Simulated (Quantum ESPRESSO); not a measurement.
TiAs:

```xyz
2
Lattice="3.5863 0.0000 0.0000 0.0000 3.5863 0.0000 0.0000 0.0000 2.8093" Properties=species:S:1:pos:R:3 pbc="T T T"
Ti    0.0000    0.0000    0.0000
As    1.7932    1.7932    0.0000
```

The cell was built by a generator and needn't be a form met in nature.

| Quantity | Value |
| --- | --- |
| Program | Quantum ESPRESSO 7.5 |
| Task | phonons |
| Functional | LDA |
| Potentials or basis | GBRV 1.5 LDA |
| Cutoff | 612 eV |
| Density cutoff | 4898 eV |
| k mesh | 7 × 7 × 8 |
| Occupations | cold, width 0.2 eV |
| Spin | no spin polarisation |
| Target pressure | 20 GPa |
| Form of the LDA correlation | PZ81 |
| Mixing beta | 0.5 |
| Most SCF iterations | 120 |
| SCF threshold | 4e-10 Ry |

The cell and the atoms were relaxed first at 20 GPa, to 15.30 Å³/atom (a = 3.431 Å, b = 3.431 Å, c = 2.598 Å, α = 90.00°, β = 90.00°, γ = 90.00°), and the response was taken there.

```
Ti As
1.0
     3.43146    0.00000    0.00000
     0.00000    3.43146    0.00000
     0.00000    0.00000    2.59815
Ti As
1 1
Cartesian
  0.0000 0.0000 0.0000
  1.7157 1.7157 0.0000
```

Problem. Which optical modes does the crystal have at the zone centre, and which show in infrared and Raman spectra?

Solution. The optical modes are A2u + Eu. Infrared active: A2u + Eu. None is Raman active.

Optical modes at Γ, degenerate ones joined:
| cm⁻¹ | components | symmetry | active in |
| --- | --- | --- | --- |
| 162i | 1 | A2u | IR |
| 373 | 2 | Eu | IR |

Caveat: the mesh is thin for the phonons of a metal; some modes are imaginary; the volume moved by over 15 % at a fixed basis, so the end points are rough; the cell is more than 3 GPa from zero pressure, which shifts response properties.

The LDA phonon run behind this took 3 min (wall time) on one thread of Intel Xeon 6975P-C (Granite Rapids). The host was shared with other jobs.
